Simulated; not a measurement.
Two free-standing sheets computed with an electronic-structure code: Ti2CO2 (MXene monolayer, relaxed with r2SCAN, a = 3.019 Å); ZrSi2N4 (MoSi2N4-type monolayer, relaxed with r2SCAN, a = 3.041 Å). These are one-electron levels of isolated sheets against the vacuum level; interface dipoles and quasiparticle corrections are left out. No spin polarisation and no zero-point or thermal terms; whether a cell exists isn't addressed.

```csv
level,Ti2CO2 valence top (eV),Ti2CO2 conduction bottom (eV),ZrSi2N4 valence top (eV),ZrSi2N4 conduction bottom (eV)
PBE,-5.68,-5.35,-6.30,-5.31
r2SCAN,-5.94,-5.39,-6.62,-5.25
HSE06,-6.21,-5.15,-7.16,-5.16
PBE0,-6.54,-4.81,-7.54,-4.83
```

Q: Work out the band offsets of the pair with HSE06.

A: Valence offset: -6.21 − (-7.16) = 0.95 eV, with Ti2CO2 on top. Conduction offset: |-5.15 − (-5.16)| = 0.01 eV, with ZrSi2N4 lower.

Q: Which type of alignment is that, and where do carriers collect?

A: Type II: holes collect in Ti2CO2 and electrons in ZrSi2N4, across an interlayer gap of -5.16 − (-6.21) = 1.05 eV. One offset is under 0.1 eV, so the type isn't safe. The levels disagree: PBE type I, r2SCAN type I, HSE06 type II, PBE0 type II.

Q: What is the lattice mismatch?

A: (3.041 − 3.019)/3.019 = +0.7 %, small enough for a commensurate stack with little strain.

Q: Do the edges of ZrSi2N4 straddle the water redox levels at pH 0, −4.44 and −5.67 eV?

A: The conduction bottom, -5.16 eV, lies 0.72 eV below H⁺/H₂, and the valence top, -7.16 eV, 1.49 eV below O₂/H₂O: no.

The meshes of the hybrids are coarse, so their gaps aren't converged to the digits shown.

For some runs the program warns that the potential is rough where the density is thin, which bears on empty states near the vacuum.

Wall times with 5 to 7 atoms in the input: PBE band structure (2 runs), 4.5 to 5.6 s each; r2SCAN single point (2 runs), 8.1 to 12 s each; PBE relaxation (2 runs), 25 to 32 s each; r2SCAN relaxation (2 runs), 39 to 41 s each; HSE06 single point (2 runs), 95 s to 1.7 min each; PBE0 single point (2 runs), 96 s to 1.8 min each. They ran on 4 threads of Arm Neoverse V1 or Intel Xeon Platinum 8259CL (Skylake/Cascade Lake). This isn't a like-for-like benchmark. The hosts were shared, and the program was a development build.
